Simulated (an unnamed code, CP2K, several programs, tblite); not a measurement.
Energy against volume for an ordered 4-atom cell of NaAgBr2 on the rocksalt lattice (R-3m), at fixed shape and fractional coordinates, computed by several methods (PBE and r2SCAN, where shown, with plane waves in the unnamed code); the cell shown is that of r2SCAN. With free coordinates or axes held, a curve is too stiff, and on another method's shape its minimum isn't the method's own volume. The symmetry is R-3m (No. 166, trigonal); a = 4.177 Å, c = 20.069 Å in the conventional setting, 25.27 Å³ an atom. Na has 6 Br at 2.96 Å; Ag has 6 Br at 2.91 Å; Br has 3 Ag at 2.91 Å and 3 Na at 2.96 Å. Spin-unpolarised throughout. Whether this structure exists isn't addressed. Energies count from each curve's lowest point; fits are third-order Birch-Murnaghan.

```cif
data_structure
_symmetry_space_group_name_H-M 'R-3m:H'
_symmetry_Int_Tables_number 166
_cell_length_a 4.1767
_cell_length_b 4.1767
_cell_length_c 20.0691
_cell_angle_alpha 90.000
_cell_angle_beta 90.000
_cell_angle_gamma 120.000
_cell_volume 303.20
loop_
_atom_site_label
_atom_site_type_symbol
_atom_site_symmetry_multiplicity
_atom_site_Wyckoff_symbol
_atom_site_fract_x
_atom_site_fract_y
_atom_site_fract_z
_atom_site_occupancy
Na1 Na 3 a 0.00000 0.00000 0.00000 1
Ag1 Ag 3 b 0.66667 0.33333 0.83333 1
Br1 Br 6 c 0.33333 0.66667 0.91419 1
```

light PBE (260 eV and a coarse mesh), on the shape of the cell shown:
```
V (Å³/atom)  E (meV/atom)
     23.245         34.96
     24.256         12.66
     25.267          3.04
     26.277          0.00
     27.288          2.26
     28.299         12.17
```
The points scatter about the fit by more than 0.3 meV an atom, since at so low a cutoff the number of plane waves jumps with the volume, so no fit is quoted.

Q: r2SCAN, on the shape of its own relaxed cell, gives
```tsv
V (Å³/atom)	E (meV/atom)
23.751	10.62
24.509	2.49
25.267	0.00
26.025	2.21
26.783	8.33
```
What equilibrium volume and bulk modulus follow?

A: V₀ = 25.27 Å³ an atom and B₀ = 33 GPa.

Q: PBE/DZVP (CP2K), on the shape of the cell shown, gives
```tsv
V (Å³/atom)	E (meV/atom)
22.235	93.38
23.751	36.08
25.267	7.55
26.783	0.00
28.299	7.55
```
What equilibrium volume and bulk modulus follow?

A: V₀ = 26.70 Å³ an atom and B₀ = 28 GPa.

GFN1-xTB (tblite), on the shape of the cell shown, as a cluster of 108 atoms at the zone centre:
```tsv
V (Å³/atom)	E (meV/atom)
22.235	47.29
23.751	7.90
25.267	0.00
26.783	14.08
28.299	43.64
```
V₀ = 24.97 Å³ an atom and B₀ = 41 GPa.

PBE, on the shape of its own relaxed cell:
```
V (Å³/atom)  E (meV/atom)
     24.652          9.36
     25.439          2.18
     26.226          0.00
     27.013          1.99
     27.800          7.45
```
V₀ = 26.22 Å³ an atom and B₀ = 28 GPa.

Wall-clock times, where recorded: PBE single point in the unnamed code (11 runs, 4 atoms), 0.73 to 2.6 s each on 2 threads; r2SCAN single point in the unnamed code (5 runs, 4 atoms), 6.4 to 7.3 s each on 2 threads. They ran on Arm Neoverse V1. Each time covers all that its run computed. The hosts were shared with other jobs. The unnamed code was a development build.
